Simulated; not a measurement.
## PtRh: the effect of Hubbard term

The system is PtRh.

```
Rh Pt
1.0
     0.00000    2.58333    2.58333
     2.58333    0.00000    2.58333
     2.58333    2.58333    0.00000
Rh Pt
1 1
Direct
  0.50000 0.50000 0.50000
  0.00000 0.00000 0.00000
```

The cell was built by a generator and needn't be a form met in nature.

Alike in all runs:

| Quantity | Value |
| --- | --- |
| Program | unnamed code |
| Task | density of states |
| Functional | PBEsol |
| Potentials or basis | built-in PAW |
| Cutoff | 420 eV (not typed: the program's choice for these potentials) |
| k mesh | 9 × 9 × 9 |
| Occupations | fermi-dirac, width 0.05 eV |
| Spin | no spin polarisation |
| Hubbard projectors | ortho-atomic (the default) |
| Double counting | fll (the default) |

```tsv
Hubbard term	pressure (GPa)
none	-8.0
Pt d U = 2 eV, Rh d U = 2 eV	-8.0
Pt d U = 3 eV, Rh d U = 3 eV	-7.2
Pt d U = 4 eV, Rh d U = 4 eV	-6.0
Pt d U = 5 eV, Rh d U = 5 eV	?
```

What does the run with Hubbard term Pt d U = 5 eV, Rh d U = 5 eV give?

Pressure -4.2 GPa.

Worked out: A parabola through the other rows of the pressure, of slope 1.98 GPa per eV there, extrapolates to -4.3 GPa, against the run's -4.2.

Caveats: the PAW data sets come from PBE, with cores solved anew for the run's functional, which leaves a small shift of forces and pressure; U without spin polarisation on a metal has little footing (some runs); the U is typed as a test and isn't derived for this compound (some runs).

Runs at the PBE level aren't shown here.

Cost: 5 timed runs behind this (inputs of 2 atoms) took 2 to 3.3 s of wall time each (median 2.5 s), on 2 threads of Intel Xeon Platinum 8488C (Sapphire Rapids). Launch command: `dft run input.yaml --threads 2 --pin off --max-ram 5632MiB --backend cpu --events-out ev --progress --plain --runs-dir out`. The hosts were shared, and the program was a development build.
